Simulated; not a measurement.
# ZrO₂ at a changed volume: ⁹¹Zr NMR of the central transition

Cell: a diffraction structure from the COD, relaxed with PBE at fixed cell and then changed (volume scaled by 0.94, ions relaxed).

```cif
data_ZrO2
_symmetry_space_group_name_H-M 'P2_1/c'
_symmetry_Int_Tables_number 14
_cell_length_a 5.0371
_cell_length_b 5.1024
_cell_length_c 5.2015
_cell_angle_alpha 90.000
_cell_angle_beta 99.173
_cell_angle_gamma 90.000
loop_
_atom_site_label
_atom_site_type_symbol
_atom_site_symmetry_multiplicity
_atom_site_Wyckoff_symbol
_atom_site_fract_x
_atom_site_fract_y
_atom_site_fract_z
Zr Zr 4 e 0.2775 0.0400 0.2097
O5 O 4 e 0.0866 0.3676 0.3156
O9 O 4 e 0.4428 0.7603 0.4865
```

One atom of each set is listed.

The numbers come from a DFT calculation (PBE, plane waves and PAW, scalar-relativistic, 420 eV cutoff, Γ-centred 6×6×6 k-points, Fermi–Dirac smearing 0.02 eV).

⁹¹Zr has I = 5/2 and Q = -176.0 mb (Pyykkö 2018); at 11.7 T its Larmor frequency is ν₀ = 46.5 MHz. Only the quadrupole interaction is simulated: positions count from each site's isotropic chemical shift, and shift anisotropy, dipolar and J coupling are left out.

Task: Simulate the second-order pattern (static powder, Gaussian broadening 30 kHz) of site Zr (7 O at 2.02–2.19 Å).

Result: The calculation gives C_Q = -26.8 MHz and η = 0.27, so ν_Q = 4.02 MHz and the centre of gravity lies at -2038 ppm (-94.8 kHz).

```
offset (kHz)  height
      -429.6       0
      -407.9       7
      -386.2      34
      -364.4      52
      -342.7      56
      -321.0      60
      -299.3      64
      -277.6      70
      -255.9      81
      -234.2     100
      -212.5      99
      -190.7      81
      -169.0      71
      -147.3      66
      -125.6      63
      -103.9      61
       -82.2      59
       -60.5      58
       -38.8      58
       -17.0      57
         4.7      52
        26.4      47
        48.1      49
        69.8      54
        91.5      61
       113.2      75
       134.9      99
       156.6      86
       178.4      59
       200.1      35
       221.8       7
       243.5       0
```

Without spin–orbit coupling (the program notes it for Zr) the gradients can shift by some per cent, and by up to a factor of two, as the program warns. At this changed cell the PBE pressure is 17 GPa.

The run behind this (12 atoms in its input) took 39 s of wall time on 4 threads of Arm Neoverse V2, with a peak memory of 0.89 GiB. Command: `dft run input.yaml --threads 4 --pin off --max-ram 8192MiB --backend cpu --events-out ev --progress --plain --runs-dir out`. The host was shared, so the time is rough. The program was a development build.
